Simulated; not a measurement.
**NiP (zincblende structure)**

Computed with an electronic-structure code (plane waves, PAW, 420 eV cutoff): PBE, scalar-relativistic, collinear spin, Γ-centred 12×12×12 mesh, 0.05 eV Gaussian smearing; PAW files: the program's generated set soft_2.

```
Ni P
1.0
     0.00000    2.52056    2.52056
     2.52056    0.00000    2.52056
     2.52056    2.52056    0.00000
Ni P
1 1
Direct
  0.00000 0.00000 0.00000
  0.25000 0.25000 0.25000
```

The start was a prototype's sites filled with these elements. The Crystallography Open Database lists the compound in space group Pbca, so this is a trial structure.

Magnetic state: non-magnetic, site spin moments none.

The geometry was relaxed with PBE and stays fixed; the gap of the first row includes a band path, the others are on their meshes. A negative pressure means that the level wants a smaller cell.

```
 level    k-mesh  gap (eV)  P (GPa)  rough cost (core-min)
   PBE  12×12×12     metal     -0.1                      –
PBEsol  12×12×12     metal     -5.0                      –
   LDA  12×12×12     metal     -8.3                      –
```

Q: And under PBE with spin–orbit coupling, moments started along [001] (12×12×12): gap, pressure?

A: Gap zero (metallic), pressure -0.1 GPa; cost roughly 2.2 core-minutes.

Q: Give the gap and the pressure for r²SCAN (12×12×12, 500 eV).

A: Gap zero (metallic), pressure -3.1 GPa; cost about 40 core-seconds.

**Why the levels differ.**

To first order a pressure P at this geometry moves the equilibrium volume by ΔV/V ≈ P/B0, with B0 = 118 GPa from PBE's equation of state: r²SCAN −3.15/117.5 = −2.7 %, about 15.6 Å³/atom; PBEsol −4.98/117.5 = −4.2 %, about 15.3 Å³/atom; LDA −8.31/117.5 = −7.1 %, about 14.9 Å³/atom (from 16.01). These are estimates, not relaxations, and those over 6 % overshoot where the cell shrinks, since it stiffens.

The pressures rise from LDA over PBEsol to PBE. The gradient terms favour an uneven density and so weaken the binding; PBEsol's are smaller than PBE's, and LDA has none.

Pressures are a third of the stress tensor's trace; costs are rough, on shared cores (Arm Neoverse V2).
